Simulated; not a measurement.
Notes on InSiS$_{3}$

```
In Si S
1.0
     3.14235    5.44272    0.00000
    -3.14235    5.44272    0.00000
     0.00000    0.00000    6.33737
In Si S
1 1 3
Direct
  0.33330 0.33340 0.49990
  0.00000 0.00000 0.33820
  0.00000 0.66010 0.23403
  0.33990 0.00000 0.23403
  0.66010 0.33990 0.23403
```

Method: r2SCAN, spin-orbit coupling; PAW, plane waves to 500 eV, 6×6×4 Γ-centred mesh, gaussian occupations (width 0.0291 eV), atoms fixed.

The state carries no moments; the state need not be the lowest.

(1) Which element gives electrons and which takes them?

(2) Is the cell too large or too small?

(3) Is there a gap?

(4) Which atom feels the largest force, and which way?

Origin: a known structure type with other elements, at an estimated volume, so it need not be a known compound. Caveats: the exchange-correlation potential is rough where the density is thin; started without moments under time reversal, so no moment could form; atoms or cell far from equilibrium.

Results:

(1) Bader charges in e: In +0.87, Si +1.88, S -0.92. In the mean Si gives up most and S takes most.

(2) The pressure is -4.2 GPa (compression positive), so with the atoms held at these fractions the cell would first shrink; the forces are large, so a full relaxation may end otherwise.

(3) It is a metal, with about 3.8 states/eV a cell as the mean within 0.25 eV of the Fermi level, mostly S p (47 %), In s (29 %) and In p (20 %).

(4) The largest is on Si2: 3.77 eV/Å, components (0.00, 0.00, -3.77). It makes 73° with the line to a nearest neighbour, S4 at 2.24 Å.

Timing: the run behind this (5 atoms in its input) took 3.7 min on 2 threads of Arm Neoverse V1, with a peak memory of 1.8 GiB. The command was `dft run input.yaml --threads 2 --pin off --max-ram 5120MiB --backend cpu --events-out ev --progress --plain --runs-dir out`. The host was shared, so the time is rough. The program was a development build.
